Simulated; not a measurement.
## Hf4Cl: competing structures

Computed with DFT PBE, scalar-relativistic, plane waves, PAW. All cells share a 420 eV cutoff and Γ-centred k meshes spaced at most about 0.3 Å⁻¹ (about 0.25 or finer for metals, 2π included). No spin polarisation.

Energies over the elements count from the elements' standard structures at the same level (Cl₂ as a molecule), with no fitted energy shifts.

These are static total energies at zero pressure. Larger cells and other orderings weren't all tried, so the list isn't exhaustive. Spin–orbit coupling, which can matter for Hf, is left out. A magnetic state wasn't ruled out in cells without spin, among them Pm-3m at 21.6 Å³/atom, I4/mmm, Im-3m, P6/mmm, Pm-3m at 29.0 Å³/atom.

Invented guesses were relaxed alike, and ends that match in structure were merged. ΔE counts from the first row. Coordination counts Hf atoms around Cl (those within 1.25 times the shortest such distance or 1.15 times the sum of covalent radii; a plus sign parts nearer from farther groups; the shortest distance is added where it is long for a bond). The ends were matched against large subsets of the Crystallography Open Database and the Materials Project, so a missing match doesn't prove that a structure is unreported.

```tsv
#	reached from	type and space group	atoms	Å³/atom	coordination	ΔE (meV/atom)	gap on mesh (eV)	in databases
1	random cell	Pm-3m (No. 221)	5	21.6	Cl 6	0	0.00	no match
2	YbGa4 type (I4/mmm)	I4/mmm (No. 139)	5	24.9	Cl 8 from 3.3 Å	517	0.00	no match
3	NiHg4 type (Im-3m)	Im-3m (No. 229)	5	22.5	Cl 8	566	0.00	no match
4	random cell	P6/mmm (No. 191)	5	25.6	Cl 2+6	868	0.00	no match
5	random cell	Pm-3m (No. 221)	5	29.0	Cl 12+8 from 3.7 Å	1257	0.00	no match
```

The lowest: Space group Pm-3m (No. 221), cubic, a = 4.764 Å. Hf on a site of symmetry 4/mmm is surrounded by 2 Cl at 2.38 Å and 12 Hf at 3.37 Å; around Hf on a site of symmetry m-3m lie 12 Hf at 3.37 Å; Cl is surrounded by 6 Hf at 2.38 Å. Its energy over the elements is +0.03 eV/atom. The formation energy is too near zero to say whether this cell lies below the elements. An observed structure of this formula, if there is one, may be missing.

```cif
data_structure
_symmetry_space_group_name_H-M 'P 1'
_symmetry_Int_Tables_number 1
_cell_length_a 4.7636
_cell_length_b 4.7636
_cell_length_c 4.7636
_cell_angle_alpha 90.000
_cell_angle_beta 90.000
_cell_angle_gamma 90.000
_cell_volume 108.10
loop_
_atom_site_label
_atom_site_type_symbol
_atom_site_fract_x
_atom_site_fract_y
_atom_site_fract_z
_atom_site_occupancy
Hf1 Hf 0.50000 0.00000 0.00000 1
Hf2 Hf 0.00000 0.50000 0.00000 1
Hf3 Hf 0.00000 0.00000 0.50000 1
Hf4 Hf 0.50000 0.50000 0.50000 1
Cl1 Cl 0.00000 0.00000 0.00000 1
```

The second: Space group I4/mmm (No. 139), tetragonal, a = 3.906 Å, c = 16.302 Å. Hf on a site of symmetry 4mm is surrounded by 4 Hf at 3.04 Å, 4 Cl at 3.27 Å, 1 Hf at 3.50 Å and 4 Hf at 3.91 Å; around Hf on a site of symmetry -4m2 lie 4 Hf at 2.76 Å and 4 Hf at 3.04 Å; Cl is surrounded by 8 Hf at 3.27 Å. Counting Hf atoms around Cl, the first has Cl 6 and the second has Cl 8 from 3.3 Å. Cells relaxed within their symmetry can be saddle points. Some types were kept out of the candidates beforehand, so the set may lack a known form.
